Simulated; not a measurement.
All numbers below come from DFT PBE, scalar-relativistic, plane waves, PAW. All cells share a 420 eV cutoff and Γ-centred k meshes spaced at most about 0.3 Å⁻¹ (about 0.25 or finer for metals, 2π included). No spin polarisation.

Temperature and zero-point effects are left out.

Problem. Which of these relaxed structures of Cd2BiO2 is the lowest in energy?
A.

```
CELL_PARAMETERS angstrom
4.53973 0.00000 0.00000
-2.26986 3.93152 0.00000
0.00000 0.00000 6.09645
ATOMIC_POSITIONS crystal
Cd 0.66667 0.33333 0.50000
Cd 0.33333 0.66667 0.00000
Bi 0.66667 0.33333 0.00000
O 0.00000 0.00000 0.75256
O 0.00000 0.00000 0.24744
```

B.

```
CELL_PARAMETERS angstrom
4.47328 0.00000 0.00000
-2.23664 3.87397 0.00000
0.00000 0.00000 8.00299
ATOMIC_POSITIONS crystal
Cd 0.33333 0.66667 0.67523
Cd 0.66667 0.33333 0.67523
Bi 0.00000 0.00000 0.26384
O 0.00000 0.00000 0.65312
O 0.00000 0.00000 0.01823
```

C.

```
CELL_PARAMETERS angstrom
4.91341 0.00000 0.00000
0.00000 4.91341 0.00000
0.00000 0.00000 4.46450
ATOMIC_POSITIONS crystal
Cd 0.50000 0.00000 0.00000
Cd 0.00000 0.50000 0.00000
Bi 0.50000 0.50000 0.50000
O 0.50000 0.00000 0.50000
O 0.00000 0.50000 0.50000
```

D.

```
CELL_PARAMETERS angstrom
4.37521 0.00000 0.00000
-2.18761 3.78905 0.00000
0.00000 0.00000 7.18254
ATOMIC_POSITIONS crystal
Cd 0.33333 0.66667 0.50000
Cd 0.66667 0.33333 0.50000
Bi 0.00000 0.00000 0.00000
O 0.00000 0.00000 0.68479
O 0.00000 0.00000 0.31521
```

Solution. C. The next of these, B, lies 0.51 eV/atom higher. Forms: C P4/mmm; B P6mm; D P6/mmm; A P-6m2. Counting O atoms around Bi and Cd (those within 1.25 times the shortest such distance or 1.15 times the sum of covalent radii, 1.27 where that leaves under three; the shortest distance is added where it exceeds 1.18 times the sum of covalent radii): C has Cd 2, Bi 4; B has Cd 3 from 2.6 Å, Bi 1; D has Cd 6 from 2.9 Å, Bi 2; A has Cd 6 from 3.0 Å, Bi 6 from 3.0 Å. All come from invented guesses.

For metals, differences of a few meV/atom aren't resolved. Weakly bound directions are ill-defined at this level, which has no dispersion term (P6mm), and this can change margins and order among such cells. Spin–orbit coupling, which can matter for Bi, is left out. In P4/mmm, P6mm, P6/mmm, P-6m2 an odd number of electrons in the primitive cell allows no gap without spin; a larger cell or a magnetic state could open one. Cells relaxed within their symmetry can be saddle points. Some candidate types were left out of the draw beforehand, so a known form may be missing.
